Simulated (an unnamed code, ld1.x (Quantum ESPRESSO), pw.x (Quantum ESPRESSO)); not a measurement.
**pw.x on fcc Ni: one setting changed**

Potential: PAW, ld1.x (Quantum ESPRESSO) 7.5, LDA (PW92); core [Ar], reference 3d8 4s2 4p0; waves: 4s (bound): rcut 2.10, rcutus 2.25 bohr; 4s channel at -0.15 Ry: rcut 2.10, rcutus 2.25 bohr; 4p (bound, empty): rcut 2.40, rcutus 2.65 bohr; 4p channel at 4.9 Ry: rcut 2.40, rcutus 2.65 bohr; 3d (bound): rcut 1.50, rcutus 1.60 bohr; 3d channel at 1.3 Ry: rcut 1.50, rcutus 1.60 bohr; local part: all-electron potential smoothed inside 1.30 bohr (lloc = -2); core correction: a·sin(br)/r model core inside 1.25 bohr; augmentation: BESSEL, radius 1.50 bohr.

The reference run (k-mesh 16³, cutoffs 85/680 Ry, Fermi–Dirac 0.01 Ry, mixing_beta 0.4, conv_thr 1e-9, no spin) gives -2.69 GPa at 10.008 Å³/atom, where all-electron LAPW gives 0.43 GPa. This run, with its own iteration cap, changes electron_maxstep to 2, a wrong or extreme entry chosen on purpose.

```
&control
  calculation='scf', prefix='x', pseudo_dir='./', outdir='./tmp', tstress=.true., disk_io='none'
/
&system
  ibrav=0, nat=1, ntyp=1, ecutwfc=85, ecutrho=680, nbnd=12,
  occupations='smearing', smearing='fd', degauss=0.01
/
&electrons
  conv_thr=1e-09, mixing_beta=0.4, electron_maxstep=2
/
ATOMIC_SPECIES
Ni 1.0 Ni.UPF
CELL_PARAMETERS angstrom
  0.00000000 1.71043182 1.71043182
  1.71043182 0.00000000 1.71043182
  1.71043182 1.71043182 0.00000000
ATOMIC_POSITIONS crystal
Ni 0.0000 0.0000 0.0000
K_POINTS automatic
16 16 16 0 0 0
```

```bash
pw.x < Ni.scf.in > Ni.scf.out
```

Q: How does the run end?

A: It does not reach self-consistency within its iteration cap.

```
Message from routine setup:
     using ibrav=0 with symmetry is DISCOURAGED, use correct ibrav instead
     lattice parameter (alat)  =       4.5711  a.u.
     unit-cell volume          =      67.5373 (a.u.)^3
     number of electrons       =        10.00
     number of Kohn-Sham states=           12
     kinetic-energy cutoff     =      85.0000  Ry
     charge density cutoff     =     680.0000  Ry
     scf convergence threshold =      1.0E-09
     Exchange-correlation= SLA  PW   NOGX NOGC
     number of k points=   145  Fermi-Dirac smearing, width (Ry)=  0.0100
     iteration #  1     ecut=    85.00 Ry     beta= 0.40
     total energy              =    -180.83342765 Ry
     estimated scf accuracy    <       0.00188609 Ry
     iteration #  2     ecut=    85.00 Ry     beta= 0.40
     total energy              =    -180.83400351 Ry
     estimated scf accuracy    <       0.00267174 Ry
     convergence NOT achieved after   2 iterations: stopping
     Message from routine punch:
     Nothing written, as per user request (disk_io='none')
```

The run took about 15 s on one core of a shared host (Intel(R) Xeon(R) Platinum 8488C, 96 threads, 744 GiB, load 91).
